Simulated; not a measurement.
All numbers below come from an electronic-structure code, DFT PBE, scalar-relativistic, plane waves, PAW. All cells share a 420 eV cutoff and Γ-centred k meshes spaced at most about 0.3 Å⁻¹ (about 0.25 or finer for metals, 2π included). No spin polarisation.

These are static total energies at zero pressure.

Compare these two cells of PbS, each relaxed at this level.

A. Space group C2/m (No. 12), monoclinic, a = 6.005 Å, b = 6.005 Å, c = 11.215 Å, β = 95.6°. Pb is surrounded by 1 S at 2.69 Å and 4 S at 3.00–3.01 Å; S is surrounded by 1 Pb at 2.69 Å and 4 Pb at 3.00–3.01 Å.

B. Space group P6_3/mmc (No. 194), hexagonal, a = 4.155 Å, c = 7.361 Å. Pb is surrounded by 6 S at 3.02 Å; S is surrounded by 6 Pb at 3.02 Å.

**Question.** Which would you expect to be lower, and how large is the difference?

**Answer.** They are level within the accuracy (2 meV/atom apart, with A the lower in these runs). A has space group C2/m (No. 12), 50.3 Å³/atom and a gap of 2.07 eV on its mesh; B has the nickel arsenide type, space group P6_3/mmc (No. 194), 27.5 Å³/atom and no gap. Counting S atoms around Pb (those within 1.25 times the shortest such distance or 1.15 times the sum of covalent radii; a plus sign parts nearer from farther groups; the shortest distance is added where it is long for a bond), A has Pb 1+4 and B has Pb 6 from 3.0 Å. Origin: A, reached from a Materials Project cell; B, invented, matching a Materials Project cell. The lowest form computed isn't among them: it has the rock salt type, space group Fm-3m (No. 225), 27.1 Å³/atom, is reached from a measured cell (COD) and lies 59 meV/atom below the best shown. Checks on B: imaginary modes on a 2×2×1 q mesh (to 66i cm⁻¹).

For metals, differences of a few meV/atom aren't resolved. Weakly bound directions are ill-defined at this level, which has no dispersion term (C2/m), and this can change margins and order among such cells. Spin–orbit coupling, which can matter for Pb, is left out. Kohn–Sham gaps at this level usually fall short of measured ones. The missing spin–orbit coupling can work the other way here. The zero gap of P6_3/mmc may come from the functional, which often closes small gaps. Cells relaxed within their symmetry can be saddle points. Some structure types and database cells were kept out of the candidates from the start, so a known form may be missing.
